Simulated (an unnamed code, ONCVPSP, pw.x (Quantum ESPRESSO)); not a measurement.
# What a changed setting does to a pw.x run (diamond As)

Potential: optimised norm-conserving Vanderbilt (ONCV), ONCVPSP 4.0.1.1 (patched build), LDA (Perdew-Wang 92); core [Ar] 3d10, reference 4s2 4p3; waves: 4s: rc 1.60 bohr, ncon 4, nbas 8, qcut 4.2 1/bohr, 2 projectors, debl 3.6 Ha; 4p: rc 1.60 bohr, ncon 4, nbas 8, qcut 6.1 1/bohr, local; d scattering state at 0.19 Ha: rc 1.95 bohr, ncon 3, nbas 6, qcut 5.4 1/bohr, 2 projectors, debl 1.5 Ha; local part: the p channel; core correction: Teter function, fcfact 3.75, rcfact 1.1.

The reference run (k-mesh 8³, cutoffs 130/520 Ry, Fermi–Dirac 0.01 Ry, mixing_beta 0.4, conv_thr 1e-9, no spin) gives -0.38 GPa at 26.580 Å³/atom, where all-electron LAPW gives 0.10 GPa. This run, with its own iteration cap, changes ecutrho/ecutwfc to 1, a wrong or extreme entry chosen on purpose.

```
&control
  calculation='scf', prefix='x', pseudo_dir='./', outdir='./tmp', tstress=.true., disk_io='none'
/
&system
  ibrav=0, nat=2, ntyp=1, ecutwfc=130, ecutrho=130, nbnd=12,
  occupations='smearing', smearing='fd', degauss=0.01
/
&electrons
  conv_thr=1e-09, mixing_beta=0.4, electron_maxstep=70
/
ATOMIC_SPECIES
As 1.0 As.UPF
CELL_PARAMETERS angstrom
  0.00000000 2.98436308 2.98436308
  2.98436308 0.00000000 2.98436308
  2.98436308 2.98436308 0.00000000
ATOMIC_POSITIONS crystal
As 0.0000 0.0000 0.0000
As 0.2500 0.2500 0.2500
K_POINTS automatic
8 8 8 0 0 0
```

```bash
pw.x < As.scf.in > As.scf.out
```

Problem. How does the run end?

Solution. It stops with "set_cutoff: ecutrho <= ecutwfc?!?".

```
Error in routine set_cutoff (1):
     ecutrho <= ecutwfc?!?
```

Time and hardware: one of the runs behind this, made with ONCVPSP, needed 3.1 s of wall time on one thread of Arm Neoverse V1. Launch command: `oncvpsp.x < As.dat > As.out`. The host was shared, so the time is rough. The version of Quantum ESPRESSO was 7.5.
